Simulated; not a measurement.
# A S vacancy in rocksalt PbS, 63 atoms, charge 0

All numbers come from an electronic-structure code (PAW, plane waves, no spin–orbit coupling) at the single k point (¼, ¼, ¼) without its symmetry partners. The atoms were relaxed with PBEsol in a fixed cell; other functionals are single points on those atoms unless said otherwise. The valence top and gap of the host come from its small cell on a dense mesh, with the band extrema sought between the mesh points, lined up by the mean potential, PBEsol gap 0.19 eV, HSE06 gap 0.71 eV.

Cell: a = 11.800 Å, b = 11.800 Å, c = 11.800 Å, α = 90.00°, β = 90.00°, γ = 90.00°.

Nearest atoms after relaxation, from the placed atom (for vacancies from the middle of the vacant sites): Pb at 2.88 Å, Pb at 2.88 Å, Pb at 2.88 Å, Pb at 2.89 Å, Pb at 2.89 Å, Pb at 2.89 Å.

Chemical potentials μ are those of reference phases of the elements at zero temperature by the same functional (the usual solids, diamond for C, grey Sn, and the molecules H2, N2, O2, F2, Cl2, Br2 and S8).

| functional | E(defect) − E(host) − Σ nμ + q·E_VBM (eV) | monopole (eV) | alignment (eV) | formation energy at E_F = VBM (eV) | moment (μB) | wall time, shared host |
| --- | --- | --- | --- | --- | --- | --- |
| PBEsol | 1.95 | 0.00 | 0.00 | 1.95 | 0 (no spin) | 17 s on NVIDIA H100 (relaxation) |

Q: Estimate the formation energy and moment that HSE06 gives on these atoms.

A: 1.93 eV at E_F = VBM, moment 0 (no spin).

HSE06 one-electron levels near the gap (the ten most localised at most), from the host's valence top:

```csv
level (eV),spin,filling,atoms sharing it,element of the atom with most weight
-0.16,both,2.00,11.2,Pb
```

All elements are taken at their own reference at once; growth conditions shift these energies, within the limits that competing phases set.

One k point and a cell of this size can leave errors of several tenths of an eV in such numbers.
